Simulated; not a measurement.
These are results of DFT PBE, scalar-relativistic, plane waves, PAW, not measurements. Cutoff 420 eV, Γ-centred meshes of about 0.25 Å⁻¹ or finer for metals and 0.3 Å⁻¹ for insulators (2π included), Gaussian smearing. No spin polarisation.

Temperature and zero-point effects are left out.

Two forms of Zn2B3 were relaxed alike.

1.

```xyz
5
Lattice="-1.4426 1.7275 5.4184 1.4426 -1.7275 5.4184 1.4426 1.7275 -5.4184" Properties=species:S:1:pos:R:3 pbc="T T T"
Zn    0.0000    1.7275    1.8822
Zn    1.4426    0.0000    3.5362
B     0.0000    0.0000    0.0000
B     1.4426    0.8832    0.0000
B     0.0000    0.8443    5.4184
```

2.

```xyz
10
Lattice="4.7868 0.0000 0.0000 0.0000 6.7513 0.0000 0.0000 0.0000 3.5708" Properties=species:S:1:pos:R:3 pbc="T T T"
Zn    0.0000    1.3424    1.2002
Zn    0.0000    5.4089    1.2002
Zn    2.3934    2.0332    2.3706
Zn    2.3934    4.7181    2.3706
B     3.9798    0.0000    2.9471
B     0.8069    0.0000    2.9471
B     1.5864    3.3756    0.6237
B     3.2003    3.3756    0.6237
B     2.3934    0.0000    3.0286
B     0.0000    3.3756    0.5422
```

Question: Which would you expect to be lower, and how large is the difference?

Answer: Cell 1 is lower, by 166 meV/atom. Cell 1 has space group Immm (No. 71), 10.8 Å³/atom and no gap on its mesh; cell 2 has space group Pmmn (No. 59), 11.5 Å³/atom and no gap. Counting B atoms around Zn (those within 1.25 times the shortest such distance or 1.15 times the sum of covalent radii; a plus sign parts nearer from farther groups; the shortest distance is added where it is long for a bond), cell 1 has Zn 6 from 2.5 Å and cell 2 has Zn 1+4+2. Cell 1 holds B–B nets (shortest 1.69 Å); cell 2 holds B–B chains (shortest 1.59 Å). The denser one is the lower, and pressure would at first widen the difference. Even the lower one lies +0.28 eV/atom against the reference forms of the elements (uncorrected), so neither is stable at this level. Both come from trial cells of a structure search.

With atoms moved at random, cell 1 ended within 5 meV/atom of its own energy, in a cell of lower symmetry. Other cells relaxed within their symmetry can be saddle points.

Wall-clock times, where recorded: PBE cell relaxation (2 runs, 5 to 10 atoms), 3.2 min each on one thread; PBE phonon run, 8.5 min on 3 threads. They ran on Arm Neoverse V1. Launch command of the longest: `dft run input.yaml --threads 3 --pin off --max-ram 7680MiB --backend cpu --events-out ev --progress --plain --runs-dir out`. The times give a sense of scale, and aren't a controlled comparison. The hosts were shared, and the program was a development build.
